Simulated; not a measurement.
# Ir(100) / 1 layer Cr(100) / Ir(100): resistance against film thickness

Wanted: interface resistance and thickness dependence for Ir(100) / 1 layer Cr(100) / Ir(100).

Method: plane-wave DFT, PBEsol, PAW files; ballistic transport by layer matching (Landauer), zero bias.

## Step 1: The structure

The cell holds 9 atoms: 8 Ir and 1 Cr. Cell: a = 2.715 Å, b = 2.715 Å, c = 17.093 Å, α = 85.4°, β = 85.4°, γ = 90.0°. It derives from Ir and Cr. Regions: lead, 8 atoms (8 Ir); films, 1 atom (1 Cr). The structure is stacked along c, and the current runs across the ab planes.

## Step 2: With 1 layer

The film is laid into the lead at the lead's in-plane lattice, and the cell closes on the lead's own image. The mesh across the current, 26×26, is finer than the density's, because channels open and close sharply across the zone. Energies from -1 to 1 eV in steps of 0.036 eV cover the slope of the Fermi function at 300 K, so the program can form a conductance.

The input, input.yaml:

```yaml
crystal:
  lattice:
    - [2.7148657757, 0.0, 0.0]
    - [0.0, 2.7148657757, 0.0]
    - [1.3574328878, 1.3574328878, 16.9846985947]
  atoms:
    - { symbol: Ir, position: [0.9717436846, 0.9717436846, 0.0565126307] }
    - { symbol: Ir, position: [0.4152310539, 0.4152310539, 0.1695378922] }
    - { symbol: Ir, position: [0.8587184231, 0.8587184231, 0.2825631537] }
    - { symbol: Ir, position: [0.3022057924, 0.3022057924, 0.3955884152] }
    - { symbol: Cr, position: [0.75, 0.75, 0.5] }
    - { symbol: Ir, position: [0.1977942076, 0.1977942076, 0.6044115848] }
    - { symbol: Ir, position: [0.6412815769, 0.6412815769, 0.7174368463] }
    - { symbol: Ir, position: [0.0847689461, 0.0847689461, 0.8304621078] }
    - { symbol: Ir, position: [0.5282563154, 0.5282563154, 0.9434873693] }
kpoints:
  mp_grid: { grid: [14, 14, 3] }
hamiltonian:
  xc: pbesol
scf:
  occupations: { method: fermi_dirac, width: 0.1 }
output:
  transmission: { leads: [[0, 1]], kmesh: [26, 26], e_range: [-1.0, 1.0], de: 0.036 }
  write_potential: true
  write_density: true
  volumetric_format: npy
  elf: true
```

Run with:

```sh
$ dft run input.yaml --threads 4 --pin off --max-ram 8192MiB --backend cpu --events-out ev --progress --plain --runs-dir out
```

Numbers of over 12 decimals in the logs are rounded to 6 here.

Output:

```text
Warning: crystal.symmetry: narrowed to the stabiliser of the k-point mesh — unitary ops 16 → 4; excluded 12 operations that carry a point of the 14×14×3 mesh (shift [0, 0, 0]) off the mesh (the run samples exactly the mesh kpoints.mp_grid names, as under crystal.symmetry.detect: false, and its converged state has the mesh's symmetry, not the crystal's; ε∞, the Born charges and the force constants of a linear response (`dielectric:` by the response, `phonons.method: dfpt`) are averaged over those of the crystal's operations that the state keeps within a tolerance, where `mesh_tensors`, `unaveraged_element` or `gamma_mean_max_change_ev_ang2` stands beside them; [rest of the remark cut]
Engine: dft, aarch64-unknown-linux-gnu
Pseudopotentials: kind: paw
Pseudopotential: Ir, paw, valence charge 17, recommended cutoff 420 eV (normal), Ir.paw
Pseudopotential: Cr, paw, valence charge 14, recommended cutoff 420 eV (normal), Cr.paw
Functional definition: PBEsol
  exchange = pbesol_x
  correlation = pbesol_c
Crystal: 9 atoms, lattice volume = 125.186 Å³
Basis set: ecut = 420 eV, 2501 PW (Γ)
Bands: 90, of which v1, the nominal top of the filled ones, is band 75 counted from 1 (74 counted from 0)
Symmetry: 4 space group operations
k-points: 162 of 588
Non-local potential: Ir, projectors of the file, l = 0: 3, l = 1: 2, l = 2: 2, l = 3: 1
Non-local potential: Cr, projectors of the file, l = 0: 3, l = 1: 2, l = 2: 3, l = 3: 1
PAW form: soft (Blöchl's): semilocal exchange-correlation on the pseudo side does not see the compensation charge
PAW frozen core: Ir, regenerated for the run's functional, and the local potential with it (the file was generated under x = pbe(κ = 0.804, μ = 0.219515), c = pbe(β = 0.066725))
PAW frozen core: Cr, regenerated for the run's functional, and the local potential with it (the file was generated under x = pbe(κ = 0.804, μ = 0.219515), c = pbe(β = 0.066725))
PAW one-centre angular grid: Ir, 590 points (default); XC on 64 Gauss nodes
PAW one-centre angular grid: Cr, 590 points (default); XC on 64 Gauss nodes
Initial density: superposition of atomic densities (neutral atoms: chi_scale 0, normalization atom), corrected by the library's trained network
Initial wavefunctions: pseudopotential atomic-orbital guess
Functional: x = pbesol(κ = 0.804, μ = 0.123457), c = pbesol(β = 0.046)
SCF iter   1: F=—  HF=-97741.982297 eV  |F-HF|=—  |Δ(HF+E_count)|=         —  Δρ=1.09e-2  dr2=1.24e0  ethr=1.77e-3  ⟨swp⟩=4.9  Hψ=44578  notcnv=0  defer=69
preconditioner: auto → Kerker (q_TF=auto, 2.812 Å⁻¹)  [metal: Δε(μ)=0.003 eV  Ē_g=6.238 eV  σ=0.100 eV  W_gap=0.01  n_scr=46 (ndim 8)  ℏωp=29.3 eV  f_vac=0.000  D(μ)=8.90/eV (n_scr^D=102)]
SCF iter   2: F=—  HF=-97741.969140 eV  |F-HF|=—  |Δ(HF+E_count)|=   1.32e-2  Δρ=5.83e-3  dr2=4.80e-1  ethr=8.27e-4  ⟨swp⟩=1.0  Hψ=16854  notcnv=0  defer=81
SCF iter   3: F=—  HF=-97741.962105 eV  |F-HF|=—  |Δ(HF+E_count)|=   7.04e-3  Δρ=8.76e-4  dr2=1.52e-2  ethr=3.20e-4  ⟨swp⟩=1.1  Hψ=14444  notcnv=0  defer=81
SCF iter   4: F=—  HF=-97741.961685 eV  |F-HF|=—  |Δ(HF+E_count)|=   4.20e-4  Δρ=3.57e-4  dr2=2.63e-3  ethr=1.01e-5  ⟨swp⟩=1.0  Hψ=14431  notcnv=0  defer=81
SCF iter   5: F=—  HF=-97741.961584 eV  |F-HF|=—  |Δ(HF+E_count)|=   1.00e-4  Δρ=1.12e-4  dr2=1.22e-4  ethr=1.75e-6  ⟨swp⟩=1.0  Hψ=14431  notcnv=0  defer=81
SCF iter   6: F=—  HF=-97741.961592 eV  |F-HF|=—  |Δ(HF+E_count)|=   8.12e-6  Δρ=2.17e-5  dr2=3.38e-6  ethr=8.12e-8  ⟨swp⟩=1.5  Hψ=14660  notcnv=0  defer=81
SCF iter   7: F=—  HF=-97741.961587 eV  |F-HF|=—  |Δ(HF+E_count)|=   5.63e-6  Δρ=1.07e-5  dr2=5.95e-7  ethr=2.25e-9  ⟨swp⟩=1.8  Hψ=14994  notcnv=0  defer=81
SCF iter   8: F=-97741.961586 eV  HF=-97741.961587 eV  |F-HF|=7.94e-8  |Δ(HF+E_count)|=   1.61e-8  Δρ=2.56e-6  dr2=8.00e-8  ethr=6.67e-11  ⟨swp⟩=3.2  Hψ=31836  notcnv=0
SCF 1 converged in 8 iterations: F = -97741.961586 eV  dr2 = 8.00e-8
  greatest PAW one-centre occupation: 1.000 electrons in one spin orbital (limit 2), on the Cr atom at site 4 (counted from 0), in its partial waves of l = 0
transmission: 569 of 5673 steps passed
transmission: 1135 of 5673 steps passed
[...]
transmission: 5673 of 5673 steps passed
SCF converged after 8 iterations
Free energy (F): -97741.961586 eV
Harris-Foulkes:  -97741.961587 eV  (|F-HF|=7.94e-8)
Internal energy: -97741.666456 eV  (E = F + TS)
E sigma→0 (E₀):  -97741.814021 eV
Entropy (-TS):   -0.295131 eV (-32.792 meV/atom)
Fermi energy:    24.881525 eV
--- Per-component energies (eV) ---
  E_band       = -843.389389
  E_kinetic    = 5327.042315
  E_local      = -9748.762377  (includes V_loc(G=0)·N_el)
  E_nonlocal   = 685.952600
  E_hartree    = 3790.824449
  E_xc         = -2271.323510
  E_vxc        = -2576.105666  (∫ρ·V_xc dr)
  E_paw        = -73875.851308  (= ΣΔE_a)
  E_vpaw       = -2113.165130  (= ΣTr[D̂ρ^β])
  E_aug_tail   = 0.000769  (compensation charges beyond the density's cutoff)
  E_ewald      = -21651.831671
  E_core_change = 2.282278  (= ΣΔE_core)
  E_smearing   = -0.295131  (= −TS)
  E_closure    = -0.000000  (closes the sum)
  Σ components = -97741.961586   (vs F -97741.961586, Δ=0.00e0)
--- Band table (eV; the first three rows and the last of 162) ---
  k-point 0: bands = [... 71 lower, 23.9905, 24.1826, 24.5011, 24.5011, 24.5845, 24.7754, 24.8597, 24.8597, ... 11 higher]
  k-point 1: bands = [... 71 lower, 24.0922, 24.1279, 24.1279, 24.2441, 24.4786, 24.8962, 25.0194, 25.1858, ... 11 higher]
  k-point 2: bands = [... 71 lower, 23.9492, 24.0840, 24.2440, 24.4195, 24.5948, 24.7136, 24.8695, 24.9094, ... 11 higher]
  k-point 161: bands = [... 71 lower, 26.2452, 26.3978, 26.3978, 26.4230, 26.4230, 26.4871, 26.4871, 26.5735, ... 11 higher]
--- Transmission ---
  basis      : 69 plane waves across, 31 finite elements along
  points     : 183, standing for a mesh of 26 x 26
  filling    : by the input's occupations and mesh, since the crystals that have channels conduct as metals do. If one of these is a semiconductor, that mesh has misplaced its level
  energies   : 56 from -1.000000 to 0.980000 eV about the Fermi level, 0.036000 eV apart; the leads are filled to 0.000000 eV, and channels, transmission and decay are at 0.008000 eV
  crystal 0  : Ir1, at the sites [0, 1], period 1.9197 Å, over 15.36 Å; its Hamiltonian steps by up to 8.5 meV
    offset         : up to 0.0000 Å between an atom of the period and one for which it stands
    filled         : 24.8 meV under the level at which it is neutral
    channels       : 1.887574e0 a spin
    conductance    : 1.9952e15 S/m² at 300 K; may be off by some 0.0 % by where its bands' edges are placed, 5.7 % from the k-mesh, 1.1 % from the distance to neutral
    slowest decay  : 0.0205 /Å at (0.4615, 0.2692)
  junction   : crystal 0 to crystal 0, 0.70 to 15.76 Å
    transmission   : 1.070299e0 a spin
    conductance    : 1.1137e15 S/m² at 300 K (1.1822e15 on every other point, 1.1132e15 on every other energy)
    error estimate : 0.0 % from the energy spacing and 0.1 % from band edges of the leads and from resonances (wavevectors taken as independent; lower de), 6.2 % from the k-mesh, 2.8 % from the steps of its leads' Hamiltonians or their offsets (lay more layers), 0.7 % from the distance to neutral
    resistance     : 3.9687e-4 Ω µm² beyond half of each lead's own
```

Wall time 3.4 min (4 threads of Arm Neoverse V2, shared host); peak memory 1.4 GiB.

This run has no spin polarisation, although Cr can carry a moment.

Numbers from this step:

- free energy: -97741.9616 eV
- energy at zero smearing: -97741.8140 eV
- Fermi energy: 24.88 eV
- cell area: 7.370 Å²
- step of the lead's potential: 8.5 meV
- ballistic conductance of the lead: 2.00e15 S/m²
- estimated errors of the lead's conductance: 0, 5.7, 1.1 % (band edges, k-mesh, distance from neutral)
- lead conductance per cell: 1.898 G₀
- conductance of the junction: 1.11e15 S/m²
- junction conductance per cell: 1.059 G₀
- estimated errors of the junction's conductance: 0, 0.1, 6.2, 2.8, 0.7 % (energy step, band edges, k-mesh, leads' steps, distance from neutral)
- area resistance that the stack adds (contact term taken off, spin by spin): 0.3969 fΩ m²

Per spin. Transmission, zone mean against energy, zero at the Fermi level:

energy (eV), transmission, zone mean and a bar from the least value:
```
   -1.000       0.97 
   -0.928       0.99 ##
   -0.856       0.99 ###
   -0.784       1.03 #######
   -0.748       1.04 ########
   -0.712       1.03 ######
   -0.676       1.00 ####
   -0.604       0.99 ##
   -0.532       1.00 ####
   -0.460       1.04 ########
   -0.388       1.04 ########
   -0.316       1.03 ######
   -0.244       1.05 #########
   -0.172       1.04 ########
   -0.100       1.04 #######
   -0.028       1.04 ########
    0.008       1.07 ###########
    0.080       1.07 ###########
    0.152       1.09 ##############
    0.224       1.08 #############
    0.296       1.09 #############
    0.368       1.13 ###################
    0.440       1.17 #######################
    0.512       1.20 ##########################
    0.548       1.20 ###########################
    0.584       1.19 ##########################
    0.656       1.17 #######################
    0.692       1.20 ##########################
    0.764       1.23 ##############################
    0.836       1.20 ###########################
    0.908       1.12 #################
    0.980       1.01 #####
```

Per spin. Open channels, zone mean, lead against energy, zero at the Fermi level:

energy (eV), open channels, zone mean, lead and a bar from the least value:
```
   -1.000       1.85 ######
   -0.964       1.86 ######
   -0.892       1.84 #####
   -0.856       1.76 ##
   -0.784       1.76 ##
   -0.748       1.79 ###
   -0.676       1.71 
   -0.640       1.73 #
   -0.568       1.70 
   -0.532       1.78 ###
   -0.460       1.88 #######
   -0.424       1.87 ######
   -0.352       1.88 #######
   -0.316       1.89 #######
   -0.244       1.90 #######
   -0.208       1.88 #######
   -0.136       1.79 ###
   -0.100       1.83 #####
   -0.028       1.89 #######
    0.008       1.89 #######
    0.080       2.01 ############
    0.116       2.02 ############
    0.188       2.08 ##############
    0.224       2.05 #############
    0.296       2.08 ##############
    0.332       2.17 ##################
    0.404       2.25 #####################
    0.440       2.27 #####################
    0.512       2.24 ####################
    0.548       2.27 #####################
    0.620       2.30 #######################
    0.656       2.28 ######################
    0.728       2.46 #############################
    0.764       2.49 ##############################
    0.836       2.33 ########################
    0.872       2.30 #######################
    0.944       2.07 ##############
    0.980       1.87 ######
```

Transmission over k1 and k2. At 0.0080 eV from the Fermi level.

Ten even steps from '0' (0.00) to '9' (3.25):
```
99622102244443444422012269
96630221333443443331220366
22322333333333333333332232
22020000001223221000000202
11230000134555554310000321
00230011234444444321100320
02130013433333333343100312
42330124321111111234210332
44330333222344432223330334
44331443124654564213441334
44432543136655566313452344
34432543145567655413452344
33333543144577754413453333
34432543145567655413452344
44432543136655566313452344
44331443124654564213441334
44330333222344432223330334
42330124321111111234210332
02130013433333333343100312
00230011234444444321100320
11230000134555554310000321
22020000001223221000000202
22322333333333333333332232
96630221333443443331220366
99622102244443444422012269
99922100444433344440012299
```
Columns: k1 (b1) from -0.5 to 0.462; rows upwards: k2 (b2) from -0.5 to 0.462.

Open channels over k1 and k2. At 0.0080 eV from the Fermi level.

Ten even steps from '_' (0.00) to '@' (4.00):
```
@@@@##++++::__::::++++++++++++++++++::::__::++++##@@
@@####++::::::::::::++++++++++++++::::::::::::++####
++++++::::########::::++++++++++::::########::::++++
++++::::::::::::::::::::::@@::::::::::::::::::::::++
++::::##::::::::++++++++++++++++++++++::::::::##::::
____::##::::++++++++++++++++++++++++++++++::::##::__
__::::##::::++++++++++++++++++++++++++++++::::##::::
++::::##::++++++++++++++++++++++++++++++++++::##::::
++++::::::++++++++++++++######++++++++++++++::::::++
++++++::::++++++++++++##########++++++++++++::::++++
++++++++::++++++++++##############++++++++++::++++++
++++++++::++++++++######@@@@@@######++++++++::++++++
++++++++@@++++++++######@@@@@@######++++++++@@++++++
++++++++::++++++++######@@@@@@######++++++++::++++++
++++++++::++++++++++##############++++++++++::++++++
++++++::::++++++++++++##########++++++++++++::::++++
++++::::::++++++++++++++######++++++++++++++::::::++
++::::##::++++++++++++++++++++++++++++++++++::##::::
__::::##::::++++++++++++++++++++++++++++++::::##::::
____::##::::++++++++++++++++++++++++++++++::::##::__
++::::##::::::::++++++++++++++++++++++::::::::##::::
++++::::::::::::::::::::::@@::::::::::::::::::::::++
++++++::::########::::++++++++++::::########::::++++
@@####++::::::::::::++++++++++++++::::::::::::++####
@@@@##++++::__::::++++++++++++++++++::::__::++++##@@
@@@@@@++++++____++++++++++++++++++++++____++++++@@@@
```
Columns: k1 (b1) from -0.5 to 0.462; rows upwards: k2 (b2) from -0.5 to 0.462.

Electrostatic potential energy in the ca plane at fractional y = 0.085, with atoms of Ir within 0.2 Å of it. With pseudopotentials it is smooth inside the atoms' cores, unlike the true potential.

Ten even steps from '0' (-41 eV) to '9' (27 eV), each cell a mean:
```
61004899997323799999988998667999998311489999
84226999998423799999987999999999999755799999
98678998898756899899988999999999999988999999
99999987789988987568999998778999999999999999
99999986689999984237999984236999999756899999
87678987789999984126999972003899997312599999
73136999899878986347999972003899996100389999
61004899998545898778999984114899996100289999
```
Columns run along c (17.1 Å; values clipped at the 3rd and 97th percentile), rows up along a (2.7 Å). Atoms in or near the plane, at fractional coordinates: Ir at (0.83, 0.08).

Valence density in the ca plane at fractional y = 0.085, with atoms of Ir within 0.2 Å of it. It is the smooth field of the valence electrons, not physical close to the nuclei.

Values in e/Å³, 5 rows by 16 columns, each cell a mean:
```
3.6 3.6 0.3 0.5 3.3 0.7 0.4 0.4 0.4 0.9 0.6 0.3 0.8 3.7 0.5 0.3
0.9 1.0 0.5 0.5 1.6 0.6 0.5 0.4 0.4 0.4 0.4 0.5 0.4 0.6 0.4 0.4
0.4 0.4 0.9 0.6 0.4 0.6 2.2 0.5 0.4 1.9 0.8 0.4 0.4 0.8 0.4 0.4
1.2 1.0 0.7 0.6 0.4 0.7 3.5 0.6 0.4 5.5 2.4 0.2 1.3 4.8 0.5 0.3
4.1 3.5 0.3 0.5 1.6 0.6 1.4 0.4 0.4 4.4 2.2 0.2 2.1 7.8 0.8 0.3
```
Columns run along c (17.1 Å), rows up along a (2.7 Å). Atoms in or near the plane, at fractional coordinates: Ir at (0.83, 0.08).

ELF in the ca plane at fractional y = 0.085, with atoms of Ir within 0.2 Å of it. It is the smooth field of the valence electrons, not physical close to the nuclei.

Ten even steps from '0' (0.15) to '9' (0.66), each cell a mean:
```
49996211123697322233100143442222222699621112
26984321223687322233100033322323232254222222
22442322233465332233100034333323333233233323
33323223323222333554300243332333333233333332
32323224322222226874421336984222222354233323
23532323323222226984332348997211123798422223
37984322233333334874422348998310015978831012
59996221233575332444310346996210125968931002
```
Columns run along c (17.1 Å), rows up along a (2.7 Å). Atoms in or near the plane, at fractional coordinates: Ir at (0.83, 0.08).

The lead's potential steps by 8.5 meV from period to period, small in itself. The program estimates the junction's conductance to 6.2 % from the k-mesh, 0.7 % from the leads' distance from neutral and 2.8 % from their steps.

By hand: 1/G − 1/G_lead = 1/1.114 − 1/1.995 = 0.397 fΩ m² with G in 10¹⁵ S/m².

## Step 3: With 3 layers, k-mesh 14×14×2, film layers 3

The stack now holds 3 film layers; the k-mesh follows the cell, and the energies span -0.27 to 0.27 eV.

System of this step: Ir(100) / 3 layers Cr(100) / Ir(100). The cell holds 11 atoms: 8 Ir and 3 Cr. Cell: a = 2.715 Å, b = 2.715 Å, c = 20.330 Å, α = 86.2°, β = 86.2°, γ = 90.0°. It derives from Ir and Cr. Regions: lead, 8 atoms (8 Ir); films, 3 atoms (3 Cr). The structure is stacked along c, and the current runs across the ab planes.

The input, input.yaml:

```yaml
crystal:
  lattice:
    - [2.7148657757, 0.0, 0.0]
    - [0.0, 2.7148657757, 0.0]
    - [1.3574328878, 1.3574328878, 20.2388957842]
  atoms:
    - { symbol: Ir, position: [0.9762869968, 0.9762869968, 0.0474260064] }
    - { symbol: Ir, position: [0.4288609905, 0.4288609905, 0.1422780191] }
    - { symbol: Ir, position: [0.8814349841, 0.8814349841, 0.2371300318] }
    - { symbol: Ir, position: [0.3340089778, 0.3340089778, 0.3319820445] }
    - { symbol: Cr, position: [0.7901973164, 0.7901973164, 0.4196053672] }
    - { symbol: Cr, position: [0.25, 0.25, 0.5] }
    - { symbol: Cr, position: [0.7098026836, 0.7098026836, 0.5803946328] }
    - { symbol: Ir, position: [0.1659910222, 0.1659910222, 0.6680179555] }
    - { symbol: Ir, position: [0.6185650159, 0.6185650159, 0.7628699682] }
    - { symbol: Ir, position: [0.0711390095, 0.0711390095, 0.8577219809] }
    - { symbol: Ir, position: [0.5237130032, 0.5237130032, 0.9525739936] }
kpoints:
  mp_grid: { grid: [14, 14, 2] }
hamiltonian:
  xc: pbesol
scf:
  occupations: { method: fermi_dirac, width: 0.1 }
output:
  transmission:
    leads: [[0, 1]]
    kmesh: [26, 26]
    e_range: [-0.27, 0.27]
    de: 0.036
  write_potential: true
  write_density: true
  volumetric_format: npy
```

Output:

```text
[...]
Crystal: 11 atoms, lattice volume = 149.171 Å³
Basis set: ecut = 420 eV, 2967 PW (Γ)
Bands: 107, of which v1, the nominal top of the filled ones, is band 89 counted from 1 (88 counted from 0)
Symmetry: 4 space group operations
k-points: 114 of 392
[...]
--- Transmission ---
  basis      : 69 plane waves across, 34 finite elements along
  points     : 183, standing for a mesh of 26 x 26
[...]
filled         : 26.1 meV under the level at which it is neutral
    channels       : 1.923077e0 a spin
[...]
slowest decay  : 0.0193 /Å at (0.4615, 0.2692)
  junction   : crystal 0 to crystal 0, 0.70 to 19.02 Å
    transmission   : 6.521994e-1 a spin
[...]
resistance     : 9.4875e-4 Ω µm² beyond half of each lead's own
[key lines of the parts left out:]
SCF converged after 9 iterations
Free energy (F): -104439.574848 eV
Fermi energy:    23.838693 eV
```

Wall time 1.8 min (4 threads); peak memory 1.5 GiB; 6.4 min of CPU time.

This step gave:

| Quantity | Value |
| --- | --- |
| free energy | -104439.5748 eV |
| energy at zero smearing | -104439.3584 eV |
| Fermi energy | 23.84 eV |
| step of the lead's potential | 8.6 meV |
| ballistic conductance of the lead | 1.99e15 S/m² |
| estimated errors of the lead's conductance | 0, 5.7, 1.2 % (band edges, k-mesh, distance from neutral) |
| lead conductance per cell | 1.897 G₀ |
| conductance of the junction | 6.90e14 S/m² |
| junction conductance per cell | 0.6560 G₀ |
| estimated errors of the junction's conductance | 0.4, 0.1, 5.7, 6.4, 0.8 % (energy step, band edges, k-mesh, leads' steps, distance from neutral) |
| area resistance that the stack adds (contact term taken off, spin by spin) | 0.9488 fΩ m² |

Per spin. The transmission, zone mean by energy, zero at the Fermi level:

| energy (eV) | transmission, zone mean |
| --- | --- |
| -0.270 | 0.682 |
| -0.234 | 0.688 |
| -0.198 | 0.662 |
| -0.162 | 0.658 |
| -0.126 | 0.678 |
| -0.090 | 0.682 |
| -0.054 | 0.645 |
| -0.018 | 0.651 |
| 0.018 | 0.652 |
| 0.054 | 0.657 |
| 0.090 | 0.688 |
| 0.126 | 0.710 |
| 0.162 | 0.736 |
| 0.198 | 0.745 |
| 0.234 | 0.756 |
| 0.270 | 0.771 |

The conductance of the junction is 6.9e14 S/m², 38 % under the 1.1e15 S/m² of the last finished run.

(Continued in part 2 of 2.)

[Logs are printed without paths, hosts, clocks, repeated set-up lines and the standing remarks that a program may print on its own settings, such as how far it seeks lower states.]

[Hosts, paths, dates, database ids (printed as entryN), source tags and the programs' standing remarks are cut or masked in the printed files.]
